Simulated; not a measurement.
C interstitial in LaSi2Ag2

Level of theory: PBEsol, no spin polarisation, scalar-relativistic; plane waves to 420 eV (PAW set soft_2), k-mesh 3×3×3.

The relaxed host crystal (no gap at this level of theory):

```xyz
5
Lattice="-2.1290 2.1290 5.2648 2.1290 -2.1290 5.2648 2.1290 2.1290 -5.2648" Properties=species:S:1:pos:R:3 pbc="T T T"
La    0.0000    0.0000    0.0000
Ag    0.0000    2.1290    2.6324
Ag    2.1290    0.0000    2.6324
Si    0.0000    0.0000    4.0933
Si    0.0000    0.0000    6.4362
```

Supercell of 25 atoms, rows of the matrix [[0,1,2],[2,0,1],[-1,1,-1]] times the cell vectors; C interstitial at (0.036, 0.536, 0.500) in fractions of the cell above. Atoms are relaxed at the host's cell, from a start shaken by 0.05 Å near the defect.

How does the lattice relax around the defect?

Nearest atoms to the added C: relaxed Si 1.88 Å, Si 1.88 Å, Ag 2.20 Å, La 2.42 Å, La 2.42 Å.

| charge | gap of the cell on the mesh (eV) |
| --- | --- |
| 0 | 0.00 |

Formation energy of the neutral defect: 3.02 eV, taking atoms from and to the elements' standard states (no corrections for gases), so it belongs to those chemical potentials alone.

Relaxed cell at charge 0:

```
LaSi2Ag2 C_i charge 0
1.0
     6.3869    2.1290   -5.2648
    -2.1290    6.3869    5.2648
     2.1290   -6.3869    5.2648
La Ag Si C
5 10 10 1
Direct
  0.4009 0.8109 0.6020
  0.6101 0.1915 0.3951
  0.9889 0.9856 0.9801
  0.7995 0.5957 0.1947
  0.1982 0.4016 0.8086
  0.1003 0.4440 0.1506
  0.2996 0.8459 0.9449
  0.6937 0.6427 0.5399
  0.4987 0.2507 0.7421
  0.9054 0.0468 0.3476
  0.2995 0.3910 0.4901
  0.4977 0.7350 0.2528
  0.8925 0.5435 0.8390
  0.7064 0.1469 0.0496
  0.1013 0.9556 0.6357
  0.9920 0.3916 0.3883
  0.1959 0.7701 0.1773
  0.6071 0.5969 0.7982
  0.4030 0.1818 0.9726
  0.7995 0.9861 0.5852
  0.9997 0.6184 0.6084
  0.2119 0.0245 0.3866
  0.5994 0.8092 0.0173
  0.3872 0.3752 0.2113
  0.7995 0.2091 0.8082
  0.2995 0.1824 0.2815
```

Caveats: small supercell, so energies and levels can be off by tenths of an eV; one random start near the defect, so other minima are possible.

Wall-clock times, where recorded: PBEsol single point (25 atoms), 9.2 s; PBEsol cell relaxation (2 runs, 5 atoms), 6.5 to 17 s each; PBEsol relaxation (26 atoms), 4.1 min. They ran on 8 threads of Arm Neoverse V1. Launch command: `dft run input.yaml --threads 8 --pin off --max-ram 14336MiB --backend cpu --events-out ev --progress --plain --runs-dir out`. The times give a sense of scale, and aren't a controlled comparison. The machines were shared, and the program was a development build.
